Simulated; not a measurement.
## KHgF₂: relaxation step by step

Recipe of this trial structure of KHgF₂: K between sheets of the AgF2 type, stage 1 (P6/mmm, No. 191) (host HgF2; sites filled 1 of 1). A sheet's type names the database crystal that the layer was cut from. Lengths were set from tabulated atomic sizes, so they are only a guess.

```
K Hg F
1.0
     2.86388    0.00000    0.00000
    -1.43194    2.48019    0.00000
     0.00000    0.00000    8.49811
K Hg F
1 1 2
Cartesian
  0.0000 0.0000 4.2491
  0.0000 0.0000 0.0000
  0.0000 0.0000 1.9551
  0.0000 0.0000 6.5431
```

Level of theory: DFT PBE, scalar-relativistic, plane waves, PAW. Cutoff 420 eV, Gaussian smearing, Γ-centred meshes. Cell and atoms relax first on a coarse mesh and then on a finer one. In between, the cell is made exact in the group found at 0.06 Å. In metals the finer mesh still leaves noise of several meV/atom or more. The steps can't lower the symmetry of their start. No spin polarisation.

Steps on the 9×9×2 mesh (4 atoms, 21 steps). The free energy counts from the last step; some steps are skipped; the plane-wave basis is renewed at times, which shifts energy and pressure.

```
step  ΔF (meV/atom)  V (Å³/atom)  P (GPa)  largest force component (eV/Å)
   1          732.5        15.09    30.81                           4.595
   3          205.4        18.92     4.07                           0.217
   5          194.8        19.94     0.08                           0.007
   8           91.4        21.58     2.60                           0.016
  10           77.6        24.08    -0.14                           0.000
  12           36.1        25.57     0.93                           0.018
  14           18.5        27.68     0.57                           0.011
  17           16.7        30.81     0.11                           0.014
  19            5.8        31.67     0.24                           0.002
  21            0.0        33.97     0.17                           0.001
```

The relaxed structure, after a last relaxation on the converged mesh:

```
CELL_PARAMETERS angstrom
4.91739 0.00000 0.00000
-2.45869 4.25858 0.00000
0.00000 0.00000 9.20600
ATOMIC_POSITIONS crystal
K 0.00000 0.00000 0.50000
Hg 0.00000 0.00000 0.00000
F 0.00000 0.00000 0.24405
F 0.00000 0.00000 0.75595
```

The symmetry stays P6/mmm (No. 191). The volume per atom grows by 219.4 %, from 15.1 to 48.2 Å³. The shortest distance goes from 1.96 Å (Hg–F) to 2.25 Å (Hg–F). The ratio c/a of the conventional cell changes by a factor of 0.63. The energy falls by about 0.74 eV/atom (the start's value is from the coarse mesh). K is surrounded by 2 F at 2.36 Å; around Hg lie 2 F at 2.25 Å; F has 1 Hg at 2.25 Å and 1 K at 2.36 Å.

```json
{
 "Volume per atom": "48.20 Å³",
 "Density": "2.39 g/cm³",
 "Formation energy": "−1.38 eV/atom",
 "Gap on the 12×12×6 mesh of the 4-atom cell": "0 eV (a metal)"
}
```

Formation energies are uncorrected and refer to the elements' standard structures at the same level (F₂ as a molecule). The references include crystalline Hg.

The last run used Gaussian smearing of 0.10 eV. These runs have no spin–orbit coupling, which can matter for Hg. An odd number of electrons in the primitive cell allows no gap without spin; a larger cell or a magnetic state could open one. The cell is a metal run without spin; a magnetic state may lie lower. Symmetry constrained the relaxation, so the result can be a saddle point. In all, the 4 runs took 27 min on 1 thread of Arm Neoverse N1 (shared host).
